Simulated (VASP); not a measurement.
Set up this calculation in VASP 6.6.1, as the native input.

```yaml
Task: relaxation of cell and atoms
Functional: PBE
Potentials_or_basis: VASP PAW PBE potentials, release 64 (In_d, Ga_d, As)
Cutoff: 520 eV
k_mesh: 4 × 4 × 4
Occupations: gaussian, width 0.15 eV
Spin: no spin polarisation
Further_INCAR_settings: PREC = Normal; ALGO = Fast; EDIFF = 0.0001; IBRION = 2; EDIFFG = -0.08; NSW = 24; ISIF = 3
```

The structure of In2GaAs3 lies in POSCAR:

```
In2GaAs3
1.0
   -2.0950000000      6.2800000000      2.9650000000
    2.0950000000     -6.2800000000      2.9650000000
    2.0950000000      6.2800000000     -2.9650000000
In Ga As
2 1 3
Direct
    0.6667000000      0.0000000000      0.6667000000
    0.3333000000      0.0000000000      0.3333000000
    0.0000000000      0.0000000000      0.0000000000
    0.5833000000      0.7500000000      0.8333000000
    0.9167000000      0.7500000000      0.1667000000
    0.2500000000      0.7500000000      0.5000000000
```

The cell was built by a generator and needn't be a form met in nature.

The input as run:

INCAR

```
SYSTEM = In2GaAs3
PREC = Normal
ENCUT = 520
EDIFF = 1E-4
ISMEAR = 0
SIGMA = 0.15
LREAL = .False.
LASPH = .True.
NELM = 60
ALGO = Fast
ISIF = 3
LWAVE = .False.
LCHARG = .False.
GGA = PE
IBRION = 2
NSW = 24
EDIFFG = -0.08
```

KPOINTS

```
Automatic mesh
0
Gamma
  4 4 4
  0 0 0
```

Potentials or basis: VASP PAW PBE potentials, release 64 (In_d, Ga_d, As).

Run with:

```sh
$ cat potpaw_PBE.64/In_d/POTCAR potpaw_PBE.64/Ga_d/POTCAR potpaw_PBE.64/As/POTCAR > POTCAR
$ mpirun -np 1 vasp_std > vasp.out
```

It gave:

| Quantity | Value |
| --- | --- |
| Relaxed volume | 27.66 Å³/atom |
| Relaxed cell | a = 7.406 Å, b = 7.406 Å, c = 7.406 Å, α = 146.27°, β = 59.92°, γ = 132.03° |
| Space group after relaxing (to 0.05 Å) | Imm2 (No. 44) |
| Energy gained by relaxing | 59.3 meV/atom |
| Ionic steps | 11 |
| Pressure after relaxing | -0.3 GPa |
| Largest force after relaxing | 0.073 eV/Å |
| Band gap on the k mesh | none (metal or under the smearing width) |

Caveat: the k mesh is coarse (spacing up to 0.46 Å⁻¹), so the values aren't converged.

It took 5.6 min on 1 thread of AMD EPYC 7R43 64-Core Processor (Zen 3), with other jobs on the host, peak memory 0.27 GiB.
